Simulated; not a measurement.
The calculation used an electronic-structure code, DFT PBE, scalar-relativistic, plane waves, PAW. All cells share a 420 eV cutoff and Γ-centred k meshes spaced at most about 0.3 Å⁻¹ (about 0.25 or finer for metals, 2π included). No spin polarisation.

Each guess is relaxed in cell and atoms at zero pressure, on a coarse mesh first where it starts far from rest and then on a converged one. The steps can't lower the symmetry of the start, but it can rise. Energies are static (0 K, no zero-point motion).

Two unrelaxed guesses for W3C2:

Guess 1.

Space group P6/mmm (No. 191). a = 4.201 Å, b = 4.201 Å, c = 5.456 Å, α = 90.00°, β = 90.00°, γ = 120.00°
```tsv
atom	site	symmetry	x	y	z
W	2e	6mm	0.0000	0.0000	0.8394
W	1b	6/mmm	0.0000	0.0000	0.5000
C	2d	-6m2	0.3333	0.6667	0.5000
```

Guess 2.

Space group P4/mmm (No. 123). a = 3.778 Å, b = 3.778 Å, c = 5.831 Å, α = 90.00°, β = 90.00°, γ = 90.00°
| atom | site | symmetry | x | y | z |
| --- | --- | --- | --- | --- | --- |
| W | 2h | 4mm | 0.5000 | 0.5000 | 0.1705 |
| W | 1b | 4/mmm | 0.0000 | 0.0000 | 0.5000 |
| C | 2e | mmm. | 0.0000 | 0.5000 | 0.5000 |

Task: Where do they end, and which end is lower?

Result: Guess 2 ends lower, by 1.49 eV/atom. Guess 1: P6/mmm at 16.7 Å³/atom → P6/mmm at 17.2 Å³/atom; Guess 2: P4/mmm at 16.6 Å³/atom → P4/mmm at 15.6 Å³/atom. Counting C atoms around W (those within 1.25 times the shortest such distance or 1.15 times the sum of covalent radii, 1.27 where that leaves under three; the shortest distance is added where it exceeds 1.18 times the sum of covalent radii; a slash parts the counts of unlike sites), the end of guess 1 has W 6/6 from 3.5 Å and the end of guess 2 has W 4. End of guess 1. Conventional cell: a = 3.582 Å, c = 7.754 Å. Around W on a site of symmetry 6mm lie 1 W at 2.22 Å and 1 W at 2.77 Å; W on a site of symmetry 6/mmm has 6 C at 2.07 Å and 2 W at 2.77 Å; around C lie 3 C at 2.07 Å and 3 W at 2.07 Å. End of guess 2. Conventional cell: a = 3.958 Å, c = 4.979 Å. W on a site of symmetry 4mm has 4 C at 2.36 Å, 1 W at 2.41 Å, 1 W at 2.57 Å and 4 W at 3.08 Å; W on a site of symmetry 4/mmm has 4 C at 1.98 Å and 8 W at 3.08 Å; around C lie 2 W at 1.98 Å and 4 W at 2.36 Å.

Shaken at random and relaxed again, the end of guess 1 falls into a cell with space group P-1 (No. 2), 1.97 eV/atom lower, so it is a saddle point or a shallow minimum. Shaken at random and relaxed again, the end of guess 2 falls into a cell with space group Immm (No. 71), 1.29 eV/atom lower, so it is a saddle point or a shallow minimum. Neither end is the lowest form computed: that has the anti-corundum type, space group R-3c (No. 167) and lies 1.30 eV/atom below the better end. Even the lowest of the cells shown lies +1.38 eV/atom against the elements. These runs have no spin–orbit coupling, which can matter for W.

Some structure types and database cells were kept out of the candidates from the start, so a known form may be missing.
